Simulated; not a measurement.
## Relaxation: Na$_{2}$ZnGa

The input file (plane waves):

```yaml
crystal:
  lattice:
    - [4.77564367, 3.8392402, -0.19027438]
    - [4.67383909, -3.71311701, -0.04994252]
    - [0.14373451, 0.1040262, -5.37538626]
  atoms:
    - { symbol: Ga, position: [0.791729, 0.230899, 0.762881] }
    - { symbol: Ga, position: [0.195344, 0.724442, 0.219815] }
    - { symbol: Zn, position: [0.469197, 0.507072, 0.983807] }
    - { symbol: Zn, position: [0.486375, 0.510904, 0.470422] }
    - { symbol: Na, position: [0.263186, 0.070985, 0.729254] }
    - { symbol: Na, position: [0.684659, 0.985288, 0.262049] }
    - { symbol: Na, position: [0.003787, 0.337208, 0.27813] }
    - { symbol: Na, position: [0.982987, 0.661495, 0.76896] }
kpoints:
  mp_grid: { grid: [3, 3, 4], shift: [0.0, 0.0, 0.5] }
magnetization:
  spin_polarized: false
scf:
  occupations: { method: fermi_dirac }
  lower_state_search: "off"
hamiltonian:
  pseudopotentials: { kind: paw }
  xc: r2scan
basis:
  ecutwfc: 500
  fft_grid_basis: typed
relax:
  max_steps: 40
  f_tol: 0.03
output:
  forces: true
  stress: true
  eigenvalues: true
  populations: true
  elf: true
  write_potential: true
  volumetric_format: npy
  dos:
    e_range: [-12, 8]
    de: 0.05
    projected: { site_lists: { Ga: [Ga], Na: [Na], Zn: [Zn] } }
  bader: false
checkpoint:
  read: saved_state
```

Run with:

```bash
dft run input.yaml --threads 2 --pin off --max-ram 2560MiB --backend cpu --events-out ev --progress --plain --runs-dir out
```

Origin of the cell: a known structure type with other elements, at an estimated volume, so it need not be a known compound.

The smearing width isn't typed, so it takes its default of 0.1 eV.

The saved state is a converged single point of the same cell.

Output (shortened):

```
Warning: output.stress: scf.convergence.dr2_threshold = 1e-7 eV (the SCF's general default) is looser than the 8e-10 eV advised for a printed stress (1e-10 eV for each atom of the cell: 8). W […]
Pseudopotentials: kind: paw
Pseudopotential: Ga, paw, valence charge 13, recommended cutoff 500 eV (meta_gga), Ga.paw
Pseudopotential: Zn, paw, valence charge 12, recommended cutoff 500 eV (meta_gga), Zn.paw
Pseudopotential: Na, paw, valence charge 9, recommended cutoff 500 eV (meta_gga), Na.paw
Functional definition: r2SCAN
  exchange = r2scan_x(k0 = k0, k1 = k1, a1 = a1)
  correlation = r2scan_c
Crystal: 8 atoms, lattice volume = 191.578 Å³
Basis set: ecut = 500 eV, 4871 PW (Γ), exchange–correlation on 180×180×160 points (64 copies of the dense FFT grid, shifted against one another)
Bands: 52, of which v1, the nominal top of the filled ones, is band 43 counted from 1 (42 counted from 0)
[… 13 lines left out …]
Initial density: read from a saved state, or passed on in memory by an earlier SCF of this step, an earlier step, the calling program or the single point that the run made first
Functional: x = r2scan, c = r2scan; τ floored in thin density (d = 2e-4 eV/Å³)
SCF iter   1: F=-20186.043390 eV  HF=-20186.031548 eV  Δρ=9.23e-4  dr2=3.98e-4  dr2_τ=2.67e-4
SCF iter   2: F=-20186.043919 eV  HF=-20186.043987 eV  Δρ=3.11e-4  dr2=1.17e-4  dr2_τ=1.50e-6
SCF iter   3: F=-20186.043843 eV  HF=-20186.044084 eV  Δρ=3.54e-4  dr2=1.43e-4  dr2_τ=7.74e-7
SCF iter   4: F=-20186.044025 eV  HF=-20186.044023 eV  Δρ=4.81e-5  dr2=3.69e-6  dr2_τ=6.41e-8
SCF iter   5: F=-20186.043993 eV  HF=-20186.043993 eV  Δρ=1.71e-5  dr2=5.74e-7  dr2_τ=1.90e-8
SCF iter   6: F=-20186.043993 eV  HF=-20186.043994 eV  Δρ=8.73e-6  dr2=1.09e-7  dr2_τ=1.87e-9
SCF iter   7: F=-20186.043994 eV  HF=-20186.043994 eV  Δρ=3.79e-6  dr2=2.56e-8  dr2_τ=2.94e-10
relax step   1: F+E_penalty+E_count = -20186.043994 eV  Δ(F+E_penalty+E_count) = +0.000e0 eV  max|allowed force component| = 1.725e0 eV/Å  Δτ_max = 0.0000 Å  (7 SCF iters, accepted)
relax step   2: F+E_penalty+E_count = -20186.487515 eV  Δ(F+E_penalty+E_count) = -4.435e-1 eV  max|allowed force component| = 8.808e-1 eV/Å  Δτ_max = 0.1438 Å  (8 SCF iters, dr2 threshold 1.00e-4 eV, accepted)
relax step   3: F+E_penalty+E_count = -20186.674599 eV  Δ(F+E_penalty+E_count) = -1.871e-1 eV  max|allowed force component| = 1.773e-1 eV/Å  Δτ_max = 0.1994 Å  (8 SCF iters, dr2 threshold 4.85e-5 eV, accepted)
relax step   4: F+E_penalty+E_count = -20186.690911 eV  Δ(F+E_penalty+E_count) = -1.631e-2 eV  max|allowed force component| = 1.647e-2 eV/Å  Δτ_max = 0.0924 Å  (9 SCF iters, dr2 threshold 1.97e-6 eV, accepted)
relax step   5: F+E_penalty+E_count = -20186.690912 eV  Δ(F+E_penalty+E_count) = -2.813e-7 eV  max|allowed force component| = 1.653e-2 eV/Å  Δτ_max = 0.0000 Å  (4 SCF iters, accepted)
SCF 6 converged in 2 iterations: F = -20186.690912 eV  dr2 = 1.62e-8
SCF converged after 2 iterations
Free energy (F): -20186.690912 eV
Harris-Foulkes:  -20186.690912 eV  (|F-HF|=5.09e-9)
Internal energy: -20186.565517 eV  (E = F + TS)
E sigma→0 (E₀):  -20186.628214 eV
Entropy (-TS):   -0.125394 eV (-15.674 meV/atom)
Fermi energy:    4.739843 eV
--- Per-component energies (eV) ---
  E_band       = -1128.955262
  E_kinetic    = 970.497522
  E_local      = -13511.663061  (includes V_loc(G=0)·N_el)
  E_nonlocal   = 2537.164660
  E_hartree    = 5570.250671
  E_xc         = -517.521106
  E_vxc        = -445.425990  (∫ρ·V_xc dr)
  E_paw        = -8761.662104  (= ΣΔE_a)
  E_vpaw       = -1852.985541  (= ΣTr[D̂ρ^β])
  E_aug_tail   = -0.000190  (compensation charges beyond the density's cutoff)
  E_vtau       = 32.956515  (kinetic-family band-sum trace: ∫τ·v_τ [+ j·A + Jᵃ·Aᵃ] dr)
  E_ewald      = -6471.855463
  E_core_change = -1.776446  (= ΣΔE_core)
  E_smearing   = -0.125394  (= −TS)
  Σ components = -20186.690912   (vs F -20186.690912, Δ=0.00e0)
--- Forces (eV/Å), atoms counted from 1 ---
  atom   1  Ga     0.016535    -0.009376    -0.003202
  atom   2  Ga    -0.007403     0.006148     0.004230
  atom   3  Zn    -0.000953     0.005213    -0.003386
  atom   4  Zn    -0.007568    -0.003211     0.004635
  atom   5  Na     0.006439     0.006792     0.000680
  atom   6  Na    -0.005054    -0.011019     0.003309
  atom   7  Na     0.002906     0.001540     0.001890
  atom   8  Na    -0.004905     0.003920    -0.008145
  max |Σ_I F_I| component: 1.00e-5 eV/Å
--- Stress (GPa, compression-positive) ---
       -0.186609      -0.356457       0.594147
       -0.356457      -1.305644       0.130597
        0.594147       0.130597      -0.931647
  P = ⅓ Tr σ = -0.8080 GPa (-8.080 kbar)
--- Relaxed structure (5 steps of the walk, 5 accepted, 0 SCFs on fresh bases) ---
  F+E_penalty+E_count = -20186.690912 eV   max|allowed force component| = 1.653e-2 eV/Å
  atoms:
    - { symbol: Ga, position: [0.765348, 0.220912, 0.738695] }
    - { symbol: Ga, position: [0.203256, 0.784913, 0.255576] }
    - { symbol: Zn, position: [0.484638, 0.504057, 0.996578] }
    - { symbol: Zn, position: [0.486073, 0.504606, 0.496992] }
    - { symbol: Na, position: [0.304467, 0.041142, 0.748653] }
    - { symbol: Na, position: [0.664763, 0.965564, 0.245606] }
    - { symbol: Na, position: [0.018699, 0.324388, 0.242867] }
    - { symbol: Na, position: [0.950021, 0.682711, 0.750350] }
--- Löwdin populations: 8 sites ---
  site symbol       q [e]
     0     Ga     14.6915
     1     Ga     14.6921
     2     Zn     11.0427
     3     Zn     11.0495
     4     Na      8.4619
     5     Na      8.4616
     6     Na      8.4580
     7     Na      8.4577
  spilling = 0.007966 (of n_electrons = 86.000000)
```

The starting structure.

Space group P1 (No. 1); the run's cell has a = 6.130 Å, b = 5.969 Å, c = 5.378 Å, α = 89.01°, β = 86.33°, γ = 77.25°. Shortest distances: Ga–Zn 2.22 Å, Zn–Zn 2.63 Å, Ga–Na 2.82 Å, Na–Na 3.18 Å, Na–Zn 3.20 Å.

The relaxed structure.

Space group P1 (No. 1); the run's cell has a = 6.130 Å, b = 5.969 Å, c = 5.378 Å, α = 89.01°, β = 86.33°, γ = 77.25°. Shortest distances: Ga–Zn 2.49 Å, Zn–Zn 2.69 Å, Ga–Na 3.11 Å, Na–Na 3.35 Å, Na–Zn 3.41 Å.

* Free energy lowered by: 80.9 meV/atom
* Final pressure: -0.81 GPa
* Relaxation steps listed: 5

Caveats: the SCF threshold is looser than advised for a stress; the k mesh is coarse if the cell is a metal.

It ran for 77 s of wall time on 2 CPU thread(s) of a shared host, from a saved density.
